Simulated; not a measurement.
Input

```yaml
crystal:
  lattice:
    - [0.0, 1.9475703883, 1.9475703883]
    - [1.9475703883, 0.0, 1.9475703883]
    - [1.9475703883, 1.9475703883, 0.0]
  atoms:
    - { symbol: Al, position: [0.0, 0.0, 0.0] }
hamiltonian:
  xc: rpbe
  pseudopotentials:
    kind: paw
    paw:
      Al: "pseudopotentials/Al.paw"
basis:
  ecutwfc: 420
  fft_grid_basis: typed
kpoints:
  mp_grid: { grid: [22, 22, 22], shift: [0, 0, 0] }
magnetization:
  spin_polarized: false
scf:
  occupations: { method: fermi_dirac, width: 0.1 }
output:
  stress: true
```

Output

```
Engine: dft, aarch64-unknown-linux-gnu
Pseudopotentials: kind: paw
Pseudopotential: Al, paw, valence charge 3, recommended cutoff 420 eV (normal) 
Functional definition: RPBE
  parameter kappa = 0.804
  parameter beta = 0.06672455060314922
  exchange = rpbe_x(kappa = kappa, mu = beta*pi^2/3)
  correlation = pbe_c(beta = beta)
Crystal: 1 atoms, lattice volume = 14.774 Å³
Basis set: ecut = 420 eV, 283 PW (Γ)
Bands: 6, of which v1, the nominal top of the filled ones, is band 2 counted from 1 (1 counted from 0)
Symmetry: 48 space group operations
Space group: Fm-3m (ITA 225), of the structure as read, at distance tolerance 2.5e-5 Å
k-points: 328 of 10648
Non-local potential: Al, projectors of the file, l = 0: 2, l = 1: 2, l = 2: 1
PAW form: soft (Blöchl's): semilocal exchange-correlation on the pseudo side does not see the compensation charge
PAW frozen core: Al, regenerated for the run's functional, and the local potential with it (the file was generated under x = pbe(κ = 0.804, μ = 0.2195149727645171), c = pbe(β = 0.06672455060314922))
PAW one-centre angular grid: Al, 110 points (default); XC on 64 Gauss nodes
Initial density: superposition of atomic densities (neutral atoms: chi_scale 0, normalization atom), corrected by the library's trained network
Initial wavefunctions: pseudopotential atomic-orbital guess
Functional: x = rpbe, c = pbe(β = 0.06672455060314922)
SCF iter   1: F=—  HF=-540.376869 eV  |F-HF|=—  |Δ(HF+E_count)|=         —  Δρ=1.55e-3  dr2=2.43e-4  ethr=1.77e-3  ⟨swp⟩=4.8  Hψ=16636  notcnv=0
SCF iter   2: F=—  HF=-540.376876 eV  |F-HF|=—  |Δ(HF+E_count)|=   6.48e-6  Δρ=7.58e-4  dr2=5.72e-5  ethr=8.10e-6  ⟨swp⟩=1.1  Hψ=4635  notcnv=0
SCF iter   3: F=—  HF=-540.376886 eV  |F-HF|=—  |Δ(HF+E_count)|=   9.94e-6  Δρ=1.95e-5  dr2=4.27e-8  ethr=1.91e-6  ⟨swp⟩=1.5  Hψ=2118  notcnv=0
iter 4 did not close the SCF: its close was put off for the readings that it lacked (scf_convergence_deferred on its scf_iter line)
SCF iter   4: F=-540.376886 eV  HF=-540.376886 eV  |F-HF|=5.81e-10  |Δ(HF+E_count)|=   1.03e-8  Δρ=2.61e-6  dr2=5.00e-10  ethr=1.42e-9  ⟨swp⟩=2.0  Hψ=2272  notcnv=0
iter 5 did not close the SCF: its close was put off for the readings that it lacked (scf_convergence_deferred on its scf_iter line)
SCF iter   5: F=-540.376886 eV  HF=-540.376886 eV  |F-HF|=5.71e-11  |Δ(HF+E_count)|=  5.81e-10  Δρ=9.00e-7  dr2=6.22e-11  ethr=1.67e-11  ⟨swp⟩=1.2  Hψ=1957  notcnv=0
SCF iter   6: F=-540.376886 eV  HF=-540.376886 eV  |F-HF|=1.82e-12  |Δ(HF+E_count)|=  5.74e-11  Δρ=1.56e-7  dr2=1.82e-12  ethr=2.07e-12  ⟨swp⟩=1.0  Hψ=4772  notcnv=0
SCF 1 converged in 6 iterations: F = -540.376886 eV  dr2 = 1.82e-12
SCF converged after 6 iterations
Free energy (F): -540.376886 eV
Harris-Foulkes:  -540.376886 eV  (|F-HF|=1.82e-12)
Internal energy: -540.365506 eV  (E = F + TS)
E sigma→0 (E₀):  -540.371196 eV
Entropy (-TS):   -0.011379 eV (-11.379 meV/atom)
Fermi energy:    9.237724 eV
--- Per-component energies (eV) ---
  E_band       = 13.514633
  E_kinetic    = 24.578272
  E_local      = 11.864006  (includes V_loc(G=0)·N_el)
  E_nonlocal   = 10.216876
  E_hartree    = 0.141903
  E_xc         = -40.586198
  E_vxc        = -29.832737  (∫ρ·V_xc dr)
  E_paw        = -470.290700  (= ΣΔE_a)
  E_vpaw       = -3.595589  (= ΣTr[D̂ρ^β])
  E_aug_tail   = -0.000001  (compensation charges beyond the density's cutoff)
  E_ewald      = -76.272403
  E_core_change = -0.017261  (= ΣΔE_core)
  E_smearing   = -0.011379  (= −TS)
  E_closure    = 0.000000  (closes the sum)
  Σ components = -540.376886   (vs F -540.376886, Δ=0.00e0)
--- Stress (GPa, compression-positive) ---
       13.015013       0.000000      -0.000000
        0.000000      13.015013       0.000000
       -0.000000      -0.000000      13.015013
  P = ⅓ Tr σ = 13.0150 GPa (130.150 kbar)
```

Time and hardware: a run of the RPBE equation of state behind this took 1 s (wall time) on 4 threads (processor not recorded). The program was a development build.
